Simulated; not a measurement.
Theory: DFT PBE, scalar-relativistic, plane waves, PAW. Settings: cutoff 420 eV, Γ-centred meshes spaced at most about 0.3 Å⁻¹, and about 0.25 Å⁻¹ or finer for metals (2π included), Gaussian smearing. No spin polarisation.

Each guess is relaxed in cell and atoms at zero pressure, on a coarse mesh first where it starts far from rest and then on a converged one. The steps can't lower the symmetry of the start, but it can rise. Energies are static (0 K, no zero-point motion).

Two unrelaxed guesses for GaAsSe3:

A.

Space group P-6m2 (No. 187). a = 4.768 Å, b = 4.768 Å, c = 5.886 Å, α = 90.00°, β = 90.00°, γ = 120.00°
```json
{"atom": "Ga", "site": "1b", "symmetry": "-6m2", "x": "0.0000", "y": "0.0000", "z": "0.5000"}
{"atom": "As", "site": "1c", "symmetry": "-6m2", "x": "0.3333", "y": "0.6667", "z": "0.0000"}
{"atom": "Se", "site": "2i", "symmetry": "3m.", "x": "0.6667", "y": "0.3333", "z": "0.7552"}
{"atom": "Se", "site": "1d", "symmetry": "-6m2", "x": "0.3333", "y": "0.6667", "z": "0.5000"}
```

B.

Space group Pm-3m (No. 221). a = 4.971 Å, b = 4.971 Å, c = 4.971 Å, α = 90.00°, β = 90.00°, γ = 90.00°
```tsv
atom	site	symmetry	x	y	z
Ga	1a	m-3m	0.0000	0.0000	0.0000
As	1b	m-3m	0.5000	0.5000	0.5000
Se	3c	4/mm.m	0.0000	0.5000	0.5000
```

Question: Do they relax into the same structure? If not, which is lower?

Answer: No. A ends lower, by 156 meV/atom. A: P-6m2 at 23.2 Å³/atom → P-6m2 at 24.8 Å³/atom; B: Pm-3m at 24.6 Å³/atom → Pm-3m (cubic perovskite type) at 26.6 Å³/atom. Counting As or Se atoms around Ga (for each partner element, those within 1.25 times its shortest distance or 1.15 times the sum of covalent radii, where it is the nearest in units of that sum or under 1.3; the shortest distance is added where it exceeds 1.18 times the sum of covalent radii), the end of A has Ga 3 and the end of B has Ga 12 from 3.6 Å. End of A. Conventional cell: a = 4.171 Å, c = 8.243 Å. Ga is surrounded by 3 Se at 2.41 Å and 6 Se at 3.54 Å; As is surrounded by 6 Se at 2.85 Å; around Se on a site of symmetry 3m lie 3 As at 2.85 Å, 1 Se at 3.06 Å, 3 Ga at 3.54 Å and 3 Se at 3.54 Å; 1 more site not described. End of B. Conventional cell: a = 5.106 Å. Ga is surrounded by 12 Se at 3.61 Å (long against covalent radii, as for large ions); As is surrounded by 6 Se at 2.55 Å; around Se lie 2 As at 2.55 Å, 4 Ga at 3.61 Å and 8 Se at 3.61 Å.

Ends held by symmetry can be saddle points. Neither end is the lowest form computed: that has space group P6_3/mmc (No. 194) and lies 272 meV/atom below the better end. Even the lowest of the cells shown lies +0.15 eV/atom against the elements. Weakly bound directions are ill-defined at this level, which has no dispersion term (P-6m2), and this can change margins and order among such cells. Some structure types and database cells were kept out of the candidates from the start, so a known form may be missing.
